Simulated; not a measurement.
Computed with DFT PBE, scalar-relativistic, plane waves, PAW. Cutoff 420 eV, Γ-centred meshes of about 0.25 Å⁻¹ or finer for metals and 0.3 Å⁻¹ for insulators (2π included), Gaussian smearing. Collinear spin where magnetic atoms keep a moment.

Relaxed structures of InRuF4, with energies over the first row. Coordination counts F atoms around In and Ru (those within 1.25 times the shortest such distance or 1.15 times the sum of covalent radii, 1.27 where that leaves under three; a plus sign parts nearer from farther groups; the shortest distance is added where it exceeds 1.18 times the sum of covalent radii).

```csv
#,form,sites,V (Å³/atom),coordination,ΔE (meV/atom),moments
1,I4/mcm,"In 4b; Ru 4c; F 8f, 8h",16.4,"In 8+4 from 3.0 Å, Ru 6",0,ferromagnetic moments up to 0.6 μB
2,Cmmm,"In 2a; Ru 2c; F 4j, 4g",17.9,"In 6 from 2.6 Å, Ru 6",22,ferromagnetic moments up to 0.6 μB
3,I4/mcm,In 4a; Ru 4d; F 16l,20.0,"In 8 from 2.9 Å, Ru 4",49,ferromagnetic moments up to 1.7 μB
4,P4/mmm,"In 1d; Ru 1a; F 2g, 2f",17.7,"In 8+8 from 3.1 Å, Ru 6",53,ferromagnetic moments up to 0.7 μB
5,Pmmm,"In 1a; Ru 1d; F 2q, 1h, 1e",17.6,"In 2+2, Ru 6",140,ferromagnetic moments up to 0.4 μB
```

A further structure, relaxed alike (ferromagnetic moments up to 1.6 μB):

```yaml
crystal:
  lattice:
    - [-3.19994, 3.19994, 3.25606]
    - [3.19994, -3.19994, 3.25606]
    - [3.19994, 3.19994, -3.25606]
  atoms:
    - { symbol: In, position: [0.00000, 0.00000, 0.00000] }
    - { symbol: Ru, position: [0.50000, 0.50000, 0.00000] }
    - { symbol: F, position: [0.50000, 0.20502, 0.70502] }
    - { symbol: F, position: [0.50000, 0.79498, 0.29498] }
    - { symbol: F, position: [0.20502, 0.50000, 0.70502] }
    - { symbol: F, position: [0.79498, 0.50000, 0.29498] }
```

Question: Place it among the others.

Answer: It falls between rows 4 and 5, 128 meV/atom above row 1, with space group I4/mmm (No. 139) and 22.2 Å³/atom. Counting F atoms around In and Ru, this cell has In 16 from 3.5 Å, Ru 4 and row 1 has In 8+4 from 3.0 Å, Ru 6. Around In lie 2 Ru at 3.26 Å and 8 F at 3.46 Å; around Ru lie 4 F at 1.89 Å and 2 In at 3.26 Å; F has 1 Ru at 1.89 Å, 3 F at 2.62–2.67 Å and 2 In at 3.46 Å.

The k mesh leaves some 4 meV/atom of noise in the energy of each metallic cell. No dispersion correction is applied, so the spacing and binding between layers, chains or molecules are poorly described (I4/mcm at 16.4 Å³/atom, Cmmm, I4/mcm at 20.0 Å³/atom, P4/mmm, I4/mmm and others), and this can change margins and order among such cells. Another magnetic order may lie lower. Cells relaxed within their symmetry can be saddle points.

Cost: 6 of the runs behind this (PBE cell relaxation; inputs of 6 to 12 atoms) took 6.9 to 29 min of wall time each (median 16 min), on one thread of Arm Neoverse N1. Launch command: `dft run input.yaml --threads 1 --pin off --max-ram 2560MiB --backend cpu --events-out ev --progress --plain --runs-dir out`. The hosts were shared, and the program was a development build.
